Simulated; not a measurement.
**What settings do to one calculation: Ga started on an As site in wurtzite GaAs, 16 atoms, charge 0**

unnamed code (PAW, plane waves), atoms fixed. The base input:

```yaml
crystal:
  lattice:
    - [7.977850, 0.000000, 0.000000]
    - [-0.000001, 6.909022, 0.000000]
    - [0.000000, 0.000000, 6.570477]
  atoms:
    - { symbol: Ga, position: [0.001648, 0.360375, 0.979719] }
    - { symbol: Ga, position: [0.503837, 0.324296, 0.015145] }
    - { symbol: Ga, position: [0.236342, 0.833268, 0.982927] }
    - { symbol: Ga, position: [0.753936, 0.839079, 0.009323] }
    - { symbol: Ga, position: [0.247350, 0.170182, 0.503140] }
    - { symbol: Ga, position: [0.002998, 0.670504, 0.485741] }
    - { symbol: Ga, position: [0.747807, 0.160689, 0.492372] }
    - { symbol: Ga, position: [0.506780, 0.656607, 0.489350] }
    - { symbol: Ga, position: [0.490135, 0.332926, 0.381771] }
    - { symbol: As, position: [0.987472, 0.365494, 0.355625] }
    - { symbol: As, position: [0.243973, 0.826250, 0.374436] }
    - { symbol: As, position: [0.756617, 0.843277, 0.349015] }
    - { symbol: As, position: [0.248345, 0.141032, 0.873719] }
    - { symbol: As, position: [0.012651, 0.674954, 0.881098] }
    - { symbol: As, position: [0.747513, 0.174682, 0.882307] }
    - { symbol: As, position: [0.505831, 0.673705, 0.878330] }
kpoints:
  mp_grid: { grid: [2, 2, 2], shift: [0.5, 0.5, 0.5] }
hamiltonian:
  xc: pbesol
scf:
  occupations: { method: fermi_dirac, width: 0.01 }
output:
  forces: true
  eigenvalues: true
  stress: true
  populations: true
```

Command:

```sh
dft run in.yaml --threads 7 --pin off --max-ram 13300MiB --runs-dir r --events-out ev --progress --plain
```

It converged in 9 iterations and 4.9 s of wall time on 7 threads of a Neoverse-V2 processor, on a host shared with other runs; peak host memory 1.3 GiB; largest force component 2.66 eV/Å, pressure 2.36 GPa. The cutoff was the default, 420 eV. The base isn't a converged reference: it has few k points, and its atoms are unrelaxed. Each run below changes the keys shown and caps the iterations.

| run | changed | ending | iterations | free energy less the base (meV per atom) | rms change of forces (eV/Å) | change of pressure (GPa) | wall time (s, shared host) |
| --- | --- | --- | --- | --- | --- | --- | --- |
| 1 | mixing beta 1.5, max_iter 80 | refused | – | – | – | – | – |
| 2 | initial_magnetization 1, width 0.1 eV, max_iter 100 | converged | 18 | -6.2 | 0.136 | 0.06 | 13 CPU |
| 3 | xc revpbe, width 0.001 eV, max_iter 100 | converged | 9 | other zero | 0.110 | 4.53 | 4 CPU |
| 4 | ecutrho_ratio 1, mixing algorithm broyden, max_iter 80 | converged | 9 | -1165.3 | 0.685 | 28.46 | 3.1 CPU |
| 5 | dispersion d3bjatm, max_iter 60 | converged | 9 | other zero | 0.003 | -1.83 | 3.6 CPU |
| 6 | dispersion d3bj, max_iter 70, k points a 3×3×3 mesh centred on Γ | converged | 11 | other zero | 0.277 | -2.21 | 13 CPU |

«Other zero»: another functional, charge or dispersion term moves the zero of energy, so the difference says nothing of accuracy.

Which changes leave the result alone, and which of the same physical model moves the forces most?

None leaves the forces within 0.002 eV/Å. Run 4 (ecutrho_ratio 1, mixing algorithm broyden, max_iter 80) moves them most among the runs with the same functional, charge and dispersion term, by 0.685 eV/Å.

Why did some runs give no result?

- run 1: invalid value for `scf.mixing.beta`: must be finite and in (0, 1]; got 1.5
